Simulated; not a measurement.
# zincblende-structured CuAs

Computed with an electronic-structure code (plane waves, PAW, 500 eV cutoff): r²SCAN, scalar-relativistic, no spin polarisation, Γ-centred 10×10×10 mesh, 0.05 eV Gaussian smearing. The datasets are the program's generated set soft_2.

```cif
data_structure
_symmetry_space_group_name_H-M 'P 1'
_symmetry_Int_Tables_number 1
_cell_length_a 3.8074
_cell_length_b 3.8074
_cell_length_c 3.8074
_cell_angle_alpha 60.000
_cell_angle_beta 60.000
_cell_angle_gamma 60.000
_cell_volume 39.03
loop_
_atom_site_label
_atom_site_type_symbol
_atom_site_fract_x
_atom_site_fract_y
_atom_site_fract_z
_atom_site_occupancy
Cu1 Cu 0.00000 0.00000 0.00000 1
As1 As 0.25000 0.25000 0.25000 1
```

The start was a prototype's sites filled with these elements, not a measured cell.

The cell above was scaled in volume, its shape and atoms being fixed by the lattice's symmetry. Energies are counted from the cell above.

The cell is relaxed to zero pressure at this level.

```csv
V (Å³/atom),ΔE (meV/atom),P (GPa)
18.73,8.9,3.8
19.12,2.1,1.8
19.51,0.0,0.0
19.90,2.0,-1.6
20.29,7.6,-3.0
20.88,22.2,-4.9
```

(1) What do the points give for the equilibrium volume, the bulk modulus and its pressure derivative (third-order Birch–Murnaghan)?

Answer:

(1) V0 = 19.51 Å³/atom, B0 = 84 GPa, B0′ = 4.7.

B0·V0 = 84.4 GPa × 19.51 Å³ = 10.27 eV/atom sets the scale: near the minimum ΔE ≈ ½ B0 V0 x², with x = V/V0 − 1, and a pressure of 0.8 GPa squeezes the volume by about 1 %. At the ends of the curve: x = −4.0 % predicts 8.2 meV/atom and the run gives 8.9; x = +7.0 % predicts 25.2 meV/atom and the run gives 22.2. The curve is steeper than the parabola on the compressed side and flatter on the expanded side: the bulk modulus rises with pressure. The run is a metal.

Cost: 6 of the runs behind this (r2SCAN single point; inputs of 2 atoms) took 2.8 to 20 s of wall time each (median 3.1 s), on 2 threads of Intel Xeon Platinum 8488C (Sapphire Rapids). Launch command: `dft run input.yaml --threads 2 --pin off --max-ram 2662MiB --backend cpu --events-out ev --progress --plain --runs-dir out`. The hosts were shared, and the program was a development build.
